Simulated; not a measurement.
Elements on the sites of an ideal fcc lattice, at a guessed lattice constant:

```xyz
12
Lattice="-3.7205 -3.7205 0.0000 0.0000 3.7205 3.7205 -3.7205 3.7205 -3.7205" Properties=species:S:1:pos:R:3 pbc="T T T"
V    -5.5808    0.0000   -1.8603
V    -5.5808    1.8603    0.0000
V    -1.8603    3.7205    1.8603
Cr   -1.8603   -1.8603    0.0000
Cr    0.0000    0.0000    0.0000
Cr   -3.7205    1.8603   -1.8603
Ni   -1.8603    1.8602    0.0000
Ni    0.0000    1.8603    1.8603
Ni   -3.7205    3.7205    0.0000
Pd   -3.7205    0.0000    0.0000
Pd   -1.8603    0.0000    1.8603
Pd   -3.7205    1.8602    1.8603
```

Cell and atoms were relaxed without symmetry on coarser meshes and computed once more. Method: DFT PBE, scalar-relativistic, plane waves, PAW.

Settings: cutoff 420 eV, Γ-centred mesh 7×7×5 on the computed 12-atom cell, Gaussian smearing of 0.10 eV; collinear spin from starting moments -0.25 -0.15 -0.52 2.35 -2.33 1.14 0 0 0 0 0 0 μB.

The relaxation ran on 3×3×2 (shifted) k points with a smearing of 0.1 eV, from sites shaken by 0.02 Å.

Problem. What does the relaxation give?

Solution. A volume of 13.06 Å³/atom and no gap on the mesh. It lies 0.01 eV/atom above the elements' standard states (static lattices, no corrections for gases). The atoms leave their sites by 0.11 Å (root mean square) and 0.20 Å at most, and the cell stretches by up to 2.5 % at fixed volume. One magnetic start was tried.

```yaml
crystal:
  lattice:
    - [-3.68082, -3.66051, -0.05788]
    - [0.01510, 3.70329, 3.82826]
    - [-3.78443, 3.70623, -3.84629]
  atoms:
    - { symbol: V, position: [0.82616, 0.17830, 0.66264] }
    - { symbol: V, position: [0.85057, 0.69335, 0.68162] }
    - { symbol: V, position: [0.17691, 0.80608, 0.34660] }
    - { symbol: Cr, position: [0.48002, 0.98488, 0.98531] }
    - { symbol: Cr, position: [0.01194, 0.01445, 0.01188] }
    - { symbol: Cr, position: [0.30428, 0.16077, 0.65448] }
    - { symbol: Ni, position: [0.16876, 0.32593, 0.34336] }
    - { symbol: Ni, position: [0.99667, 0.49738, 0.99250] }
    - { symbol: Ni, position: [0.32396, 0.66350, 0.66609] }
    - { symbol: Pd, position: [0.66956, 0.32713, 0.32757] }
    - { symbol: Pd, position: [0.49544, 0.49924, 0.98556] }
    - { symbol: Pd, position: [0.67815, 0.83154, 0.34266] }
```

The final mesh leaves forces up to 0.13 eV/Å and stresses up to 0.5 GPa: the relaxation ran on a coarser mesh, so the cell's shape, its bonds and its energy belong partly to that mesh.

Cost: 2 runs of about 91 core-minutes in all (earlier runs that led there not counted), on Intel Xeon Processor @ 2.50GHz (Skylake/Cascade Lake) (shared hosts).